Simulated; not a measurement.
Eigenvalues along a path: Tl$_{2}$S (Carlinite)

```
CELL_PARAMETERS angstrom
4.28065 0.00000 0.00000
-2.14032 3.70715 0.00000
0.00000 0.00000 6.35309
ATOMIC_POSITIONS crystal
Tl 0.33333 0.66667 0.74192
Tl 0.66667 0.33333 0.25808
S 0.00000 0.00000 0.00000
```

The cell comes from a relaxation on PAW files under the same functional, begun from a database entry that needn't be the ground state.

Computed with an electronic-structure code; functional PBE, scalar-relativistic. Settings: a Γ-centred 7×7×4 k mesh, Fermi–Dirac smearing of 0.02 eV, no spin polarisation. Methods: LAPW: all electrons, basis error target 0.5 meV/atom.

Spin–orbit coupling is left out, which matters for the heavy atoms. The relaxed volume lies +17 % from the database entry's, so this cell isn't the real material's; missing dispersion or a faulty entry can cause that.

Path points, in fractions of the reciprocal vectors: Γ (0.000, 0.000, 0.000), M (0.500, 0.000, 0.000), K (0.333, 0.333, 0.000), A (0.000, 0.000, 0.500), L (0.500, 0.000, 0.500), H (0.333, 0.333, 0.500). Levels in eV from the valence-band top; bands 27 to 49, counted from the lowest band of the run. The gap is 0.11 eV, the pressure 0.01 GPa.

```
# k(1/Å) point b27 b28 b29 b30 b31 b32 b33 b34 b35 b36 b37 b38 b39 b40 b41 b42 b43 b44 b45 b46 b47 b48 b49
0.000 Γ -12.78 -11.43 -11.43 -11.43 -11.42 -11.42 -11.38 -11.38 -11.38 -11.31 -11.31 -6.12 -6.11 -1.84 -1.84 0.00 0.35 3.40 3.40 6.22 6.22 6.59 7.21
0.121 - -12.78 -11.43 -11.43 -11.43 -11.42 -11.42 -11.38 -11.38 -11.38 -11.31 -11.30 -6.11 -6.08 -2.02 -1.89 -0.13 0.59 3.34 3.45 5.63 6.04 6.52 7.25
0.242 - -12.76 -11.44 -11.43 -11.43 -11.41 -11.40 -11.39 -11.37 -11.36 -11.30 -11.27 -6.12 -5.97 -2.36 -2.00 -0.49 1.11 3.24 3.58 4.57 5.64 6.02 7.21
0.363 - -12.74 -11.45 -11.43 -11.42 -11.39 -11.38 -11.38 -11.36 -11.35 -11.30 -11.20 -6.19 -5.77 -2.64 -2.15 -0.98 1.66 2.91 3.74 3.88 5.20 5.31 6.75
0.484 - -12.72 -11.46 -11.44 -11.42 -11.38 -11.37 -11.36 -11.34 -11.34 -11.29 -11.09 -6.33 -5.52 -2.77 -2.31 -1.49 1.96 2.13 3.89 4.07 4.63 4.81 6.36
0.605 - -12.71 -11.47 -11.45 -11.42 -11.37 -11.36 -11.34 -11.33 -11.33 -11.28 -10.96 -6.52 -5.23 -2.84 -2.44 -1.83 1.10 2.39 3.90 3.98 4.51 4.70 6.07
0.726 - -12.70 -11.48 -11.46 -11.43 -11.37 -11.35 -11.33 -11.32 -11.31 -11.28 -10.86 -6.69 -4.96 -3.00 -2.53 -1.85 0.40 2.66 3.40 4.03 4.32 5.18 5.91
0.847 M -12.70 -11.48 -11.46 -11.43 -11.36 -11.35 -11.32 -11.32 -11.31 -11.28 -10.82 -6.75 -4.83 -3.11 -2.56 -1.78 0.11 2.95 3.02 4.04 4.26 5.39 5.85
0.917 - -12.70 -11.48 -11.45 -11.43 -11.36 -11.35 -11.33 -11.31 -11.31 -11.28 -10.81 -6.74 -4.88 -3.10 -2.53 -1.77 0.14 2.78 2.98 4.02 4.28 5.37 6.11
0.987 - -12.70 -11.48 -11.45 -11.42 -11.37 -11.35 -11.34 -11.31 -11.31 -11.28 -10.80 -6.70 -5.01 -3.07 -2.45 -1.75 0.20 2.33 3.03 3.61 4.70 5.31 6.66
1.057 - -12.70 -11.47 -11.44 -11.42 -11.37 -11.36 -11.35 -11.31 -11.30 -11.28 -10.79 -6.62 -5.21 -3.02 -2.34 -1.74 0.30 1.88 2.76 3.55 5.07 5.25 7.24
1.127 - -12.70 -11.46 -11.43 -11.41 -11.38 -11.37 -11.36 -11.31 -11.30 -11.28 -10.77 -6.52 -5.43 -2.96 -2.21 -1.73 0.44 1.49 2.26 3.80 5.06 5.47 7.72
1.197 - -12.70 -11.44 -11.42 -11.40 -11.38 -11.38 -11.37 -11.31 -11.30 -11.28 -10.75 -6.39 -5.66 -2.88 -2.08 -1.76 0.61 1.20 1.77 4.11 4.92 5.70 7.97
1.267 - -12.70 -11.43 -11.41 -11.40 -11.39 -11.39 -11.37 -11.31 -11.30 -11.28 -10.73 -6.24 -5.88 -2.82 -1.96 -1.82 0.80 1.04 1.34 4.40 4.77 5.83 7.99
1.337 K -12.70 -11.41 -11.41 -11.41 -11.39 -11.39 -11.37 -11.30 -11.30 -11.29 -10.73 -6.07 -6.07 -2.79 -1.88 -1.88 1.02 1.02 1.02 4.61 4.61 5.87 7.97
1.477 - -12.70 -11.43 -11.42 -11.40 -11.39 -11.37 -11.37 -11.31 -11.30 -11.29 -10.76 -6.33 -5.73 -2.92 -1.93 -1.87 0.78 1.31 1.49 4.33 4.65 5.77 8.05
1.616 - -12.70 -11.45 -11.43 -11.41 -11.38 -11.38 -11.35 -11.32 -11.30 -11.29 -10.86 -6.40 -5.49 -3.06 -2.22 -1.65 1.13 1.89 1.96 4.13 4.31 5.59 7.87
1.756 - -12.71 -11.46 -11.43 -11.42 -11.39 -11.38 -11.35 -11.34 -11.32 -11.29 -11.00 -6.32 -5.51 -2.88 -2.51 -1.35 1.74 2.34 2.58 3.97 4.09 5.54 7.41
1.896 - -12.73 -11.45 -11.43 -11.42 -11.40 -11.39 -11.36 -11.35 -11.35 -11.29 -11.15 -6.20 -5.71 -2.60 -2.47 -1.01 1.79 3.05 3.08 3.82 4.42 5.71 7.18
2.036 - -12.75 -11.44 -11.42 -11.42 -11.41 -11.40 -11.38 -11.37 -11.36 -11.30 -11.25 -6.13 -5.92 -2.42 -2.11 -0.58 1.27 3.22 3.61 4.29 5.18 6.08 7.44
2.175 - -12.77 -11.44 -11.43 -11.43 -11.42 -11.41 -11.38 -11.38 -11.38 -11.31 -11.30 -6.11 -6.07 -2.06 -1.90 -0.17 0.65 3.33 3.47 5.50 5.94 6.49 7.32
2.315 Γ -12.78 -11.43 -11.43 -11.43 -11.42 -11.42 -11.38 -11.38 -11.38 -11.31 -11.31 -6.12 -6.11 -1.84 -1.84 0.00 0.35 3.40 3.40 6.22 6.22 6.59 7.21
2.386 - -12.78 -11.44 -11.44 -11.43 -11.41 -11.41 -11.38 -11.38 -11.38 -11.31 -11.31 -6.39 -5.82 -1.85 -1.85 -0.19 0.55 3.42 3.42 6.17 6.17 6.40 7.18
2.457 - -12.78 -11.45 -11.45 -11.43 -11.40 -11.40 -11.38 -11.38 -11.38 -11.31 -11.31 -6.64 -5.52 -1.85 -1.85 -0.47 0.88 3.47 3.47 5.92 6.03 6.03 7.14
2.527 - -12.77 -11.46 -11.46 -11.42 -11.40 -11.40 -11.38 -11.38 -11.38 -11.31 -11.31 -6.86 -5.22 -1.85 -1.85 -0.75 1.25 3.55 3.55 5.34 5.84 5.84 7.15
2.598 - -12.77 -11.47 -11.47 -11.42 -11.41 -11.41 -11.39 -11.36 -11.36 -11.31 -11.31 -7.03 -4.95 -1.85 -1.85 -0.99 1.65 3.66 3.66 4.73 5.62 5.62 7.18
2.668 - -12.76 -11.47 -11.47 -11.41 -11.41 -11.41 -11.39 -11.35 -11.35 -11.31 -11.31 -7.16 -4.73 -1.86 -1.86 -1.20 2.07 3.77 3.77 4.14 5.42 5.42 7.24
2.739 - -12.76 -11.47 -11.47 -11.41 -11.41 -11.40 -11.39 -11.34 -11.34 -11.32 -11.32 -7.24 -4.58 -1.86 -1.86 -1.34 2.53 3.57 3.86 3.86 5.27 5.27 7.31
2.810 A -12.76 -11.47 -11.47 -11.42 -11.42 -11.40 -11.40 -11.33 -11.33 -11.32 -11.32 -7.27 -4.52 -1.86 -1.86 -1.39 2.95 3.11 3.90 3.90 5.21 5.21 7.34
2.931 - -12.75 -11.47 -11.46 -11.42 -11.41 -11.40 -11.39 -11.33 -11.33 -11.32 -11.32 -7.22 -4.63 -1.89 -1.81 -1.38 2.53 2.98 3.88 4.36 4.88 5.15 7.40
3.052 - -12.74 -11.46 -11.43 -11.41 -11.40 -11.40 -11.38 -11.34 -11.33 -11.32 -11.29 -7.08 -4.91 -1.99 -1.71 -1.39 1.81 2.85 3.74 4.19 5.14 5.17 7.04
3.173 - -12.73 -11.44 -11.43 -11.42 -11.39 -11.39 -11.36 -11.34 -11.32 -11.32 -11.21 -6.84 -5.27 -2.12 -1.77 -1.39 1.37 2.28 3.47 4.33 5.32 5.40 6.73
3.294 - -12.72 -11.44 -11.43 -11.43 -11.40 -11.37 -11.34 -11.34 -11.32 -11.31 -11.07 -6.55 -5.63 -2.25 -2.18 -1.28 1.26 1.67 3.16 4.67 5.36 5.61 6.41
3.415 - -12.71 -11.46 -11.43 -11.41 -11.41 -11.37 -11.33 -11.32 -11.31 -11.30 -10.92 -6.33 -5.80 -2.78 -2.36 -1.12 0.91 1.75 2.91 4.49 5.58 5.90 6.29
3.536 - -12.71 -11.48 -11.43 -11.42 -11.40 -11.38 -11.32 -11.31 -11.31 -11.30 -10.81 -6.40 -5.57 -3.34 -2.44 -0.97 0.52 2.20 2.74 3.90 6.03 6.10 6.34
3.657 L -12.71 -11.48 -11.43 -11.42 -11.39 -11.39 -11.32 -11.31 -11.30 -11.30 -10.77 -6.46 -5.39 -3.61 -2.47 -0.90 0.36 2.53 2.68 3.52 6.16 6.31 6.50
3.727 - -12.71 -11.48 -11.43 -11.42 -11.39 -11.39 -11.32 -11.31 -11.30 -11.30 -10.76 -6.45 -5.40 -3.59 -2.51 -0.96 0.45 2.53 2.68 3.53 5.96 6.24 6.63
3.797 - -12.70 -11.48 -11.43 -11.43 -11.39 -11.39 -11.32 -11.31 -11.30 -11.30 -10.75 -6.41 -5.43 -3.55 -2.63 -1.14 0.71 2.52 2.69 3.58 5.57 6.03 6.82
3.867 - -12.70 -11.47 -11.44 -11.42 -11.39 -11.38 -11.33 -11.32 -11.30 -11.30 -10.72 -6.34 -5.49 -3.48 -2.75 -1.42 1.08 2.53 2.72 3.66 5.12 5.72 7.02
3.937 - -12.70 -11.47 -11.45 -11.42 -11.39 -11.38 -11.34 -11.33 -11.30 -11.30 -10.70 -6.25 -5.57 -3.38 -2.84 -1.75 1.50 2.54 2.77 3.73 4.67 5.36 7.26
4.007 - -12.69 -11.46 -11.45 -11.42 -11.38 -11.37 -11.34 -11.34 -11.30 -11.30 -10.67 -6.14 -5.67 -3.26 -2.87 -2.11 1.94 2.57 2.83 3.70 4.36 5.00 7.54
4.077 - -12.69 -11.46 -11.46 -11.42 -11.37 -11.36 -11.35 -11.35 -11.30 -11.30 -10.65 -6.02 -5.79 -3.14 -2.83 -2.46 2.36 2.59 2.88 3.45 4.34 4.68 7.85
4.146 H -12.69 -11.46 -11.46 -11.42 -11.37 -11.36 -11.36 -11.35 -11.30 -11.30 -10.65 -5.90 -5.90 -3.05 -2.72 -2.72 2.60 2.60 2.91 3.25 4.46 4.46 8.11
4.286 - -12.69 -11.46 -11.45 -11.42 -11.38 -11.36 -11.35 -11.35 -11.30 -11.29 -10.68 -6.05 -5.78 -3.31 -2.54 -2.35 2.08 2.36 2.93 3.77 4.48 4.74 7.88
4.426 - -12.70 -11.46 -11.44 -11.42 -11.40 -11.36 -11.36 -11.34 -11.30 -11.29 -10.80 -6.02 -5.95 -3.27 -2.18 -1.90 1.58 1.85 3.12 4.24 4.89 4.90 7.72
4.566 - -12.71 -11.45 -11.43 -11.42 -11.41 -11.37 -11.36 -11.34 -11.31 -11.29 -10.96 -6.32 -5.79 -2.88 -1.83 -1.56 1.42 1.47 3.45 4.20 5.09 5.33 7.52
4.706 - -12.73 -11.44 -11.42 -11.41 -11.41 -11.39 -11.36 -11.34 -11.32 -11.31 -11.14 -6.71 -5.43 -2.41 -1.55 -1.50 1.30 1.91 3.91 3.92 5.04 5.50 7.51
4.845 - -12.74 -11.46 -11.42 -11.41 -11.41 -11.40 -11.37 -11.33 -11.33 -11.32 -11.27 -7.01 -5.01 -2.08 -1.63 -1.41 1.64 2.65 3.68 4.45 4.78 5.30 7.55
4.985 - -12.75 -11.47 -11.45 -11.42 -11.41 -11.40 -11.39 -11.33 -11.33 -11.32 -11.32 -7.20 -4.66 -1.91 -1.79 -1.38 2.41 2.98 3.83 4.48 4.80 5.12 7.54
5.125 A -12.76 -11.47 -11.47 -11.42 -11.42 -11.40 -11.40 -11.33 -11.33 -11.32 -11.32 -7.27 -4.52 -1.86 -1.86 -1.39 2.95 3.11 3.90 3.90 5.21 5.21 7.34
```

Time and hardware: the run behind this (3 atoms in its input) took 53 s of wall time on one thread of Arm Neoverse V1, with a peak memory of 0.39 GiB. Launch command: `dft run input.yaml --threads 1 --pin off --max-ram 3072MiB --backend cpu --events-out ev --progress --plain --runs-dir out`. The host was shared, so the time is rough. The program was a development build.
